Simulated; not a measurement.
Input and command of a plane-wave DFT calculation:

```yaml
crystal:
  lattice:
    - [2.6730357072, 1.543277885, 4.4984085704]
    - [-2.6730357072, 1.543277885, 4.4984085704]
    - [0.0, -3.0865557702, 4.4984085704]
  atoms:
    - { symbol: Ca, position: [0.5, 0.5, 0.5] }
    - { symbol: Ca, position: [0.0, 0.0, 0.0] }
    - { symbol: C, position: [0.1775, 0.3225, 0.75], spin: 1.0 }
    - { symbol: C, position: [0.75, 0.1775, 0.3225], spin: 1.0 }
    - { symbol: C, position: [0.3225, 0.75, 0.1775], spin: 1.0 }
    - { symbol: C, position: [0.8225, 0.6775, 0.25], spin: 1.0 }
    - { symbol: C, position: [0.25, 0.8225, 0.6775], spin: 1.0 }
    - { symbol: C, position: [0.6775, 0.25, 0.8225], spin: 1.0 }
basis:
  ecutwfc: 420
kpoints:
  mp_grid: { grid: [6, 6, 6] }
hamiltonian:
  xc: pbe
scf:
  occupations: { method: gaussian, width: 0.1 }
  lower_state_search: "off"
output:
  forces: true
  stress: true
  eigenvalues: true
  populations: true
magnetization:
  spin_polarized: true
```

```bash
dft run input.yaml --threads 1 --pin off --max-ram 2560MiB --backend cpu --events-out ev --progress --plain --runs-dir out
```

Processor: Arm Neoverse V2, 1 thread, on a host shared with other jobs.

Task: How long does it run, and how much memory does it take?

Result: About 28 s on 1 thread of Arm Neoverse V2, with other jobs on the host, peak memory 0.45 GiB. It solves 33 bands at 32 k points (the mesh reduced by the symmetry that the task leaves, which can be less than the crystal's) with about 2151 plane waves, in 20 SCF iterations.
